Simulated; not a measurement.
(111) slabs of diamond: levels below vacuum by thickness and ending

Calculated with an electronic-structure code (density functional theory, PAW, plane waves); no spin–orbit coupling unless a column names it. Both faces alike, 1×1 cell, over 10 Å of vacuum, atoms relaxed with PBEsol at the bulk lattice; levels by HSE06 on a 4×4×1 mesh. Either level can be a surface state, most often on bare faces.

| ending | thickness as cut (Å) | top filled level below vacuum (eV) | lowest empty level below vacuum (eV) | gap (eV) | PBEsol gap (eV) |
| --- | --- | --- | --- | --- | --- |
| F | 10.8 | 8.72 | 2.73 | 6.00 | 4.29 |
| F | 29.2 | 8.73 | 2.96 | 5.77 | 4.09 |
| H | 10.8 | 4.03 | 0.63 | 3.40 | 2.76 |
| OH | 4.6 | 5.07 | 0.47 | 4.59 | 3.31 |
| OH | 10.8 | 5.22 | 0.48 | 4.74 | 3.65 |
| OH | 16.9 | 5.25 | 0.49 | 4.76 | 3.62 |
| OH | 23.1 | 5.26 | 0.49 | 4.77 | 3.56 |
| OH | 29.2 | 5.26 | 0.49 | 4.77 | 3.52 |

**Question.** Estimate the row for the slab of 23.1 Å, ending F.

**Answer.** The run gave: ending F; thickness as cut (Å) 23.1; top filled level below vacuum (eV) 8.72; lowest empty level below vacuum (eV) 2.92; gap (eV) 5.80; PBEsol gap (eV) 4.11.

**Question.** How does the ending shift the ionisation potential?

**Answer.** H 4.03 eV, OH 5.21 eV, F 8.73 eV (means over thickness). The ending sets the surface dipole, which moves the levels against vacuum: by 4.70 eV between H and F. Surface states can also set the top filled level.

At the shared thickness of 10.8 Å the ionisation potential rises from H through OH to F, following bond polarity. Hydrogen leaves the positive end of the surface dipole outermost, while fluorine puts negative charge there; in OH the outer proton offsets much of the C–O dipole.

The empty levels need a different reading. Hydrogenated diamond is well known for its negative electron affinity, yet its lowest empty level lies 0.63 eV below vacuum. This is probably a state held largely outside the surface, so the 3.40 eV gap is not that of the diamond interior. The OH slabs, whose empty level barely moves with thickness, suggest the same. Only with F does the empty level deepen steadily, from 2.73 to 2.96 eV, as expected for a conduction state released from confinement. The HSE06 gap of the OH slabs instead widens slightly with thickness, against simple confinement, because the top filled level sinks; this suggests surface character or coupling between the faces in the thinnest slab.

Run times: 22 of the runs behind this (inputs of 2 to 34 atoms) took 2 s to 2.4 min of wall time each (median 9.7 s), on 7 to 8 threads of Arm Neoverse V2, plus one NVIDIA GB300 GPU for 16 of the runs. For example: PBEsol single point (2 atoms), 2 s on one NVIDIA GB300 GPU, with 8 threads; PBEsol relaxation (4 runs, 10 to 32 atoms), 4.3 to 49 s each on 7 to 8 threads, plus one NVIDIA GB300 GPU for 3 of the runs; HSE06 single point (8 runs, 2 to 34 atoms), 4.5 s to 2.4 min each on 7 to 8 threads, plus one NVIDIA GB300 GPU for 6 of the runs. Launch command of the longest: `dft run in.yaml --threads 7 --pin off --max-ram 13300MiB --runs-dir r --events-out ev --progress --plain`. Each time covers all that its run computed. The hosts were shared, and the program was a development build.
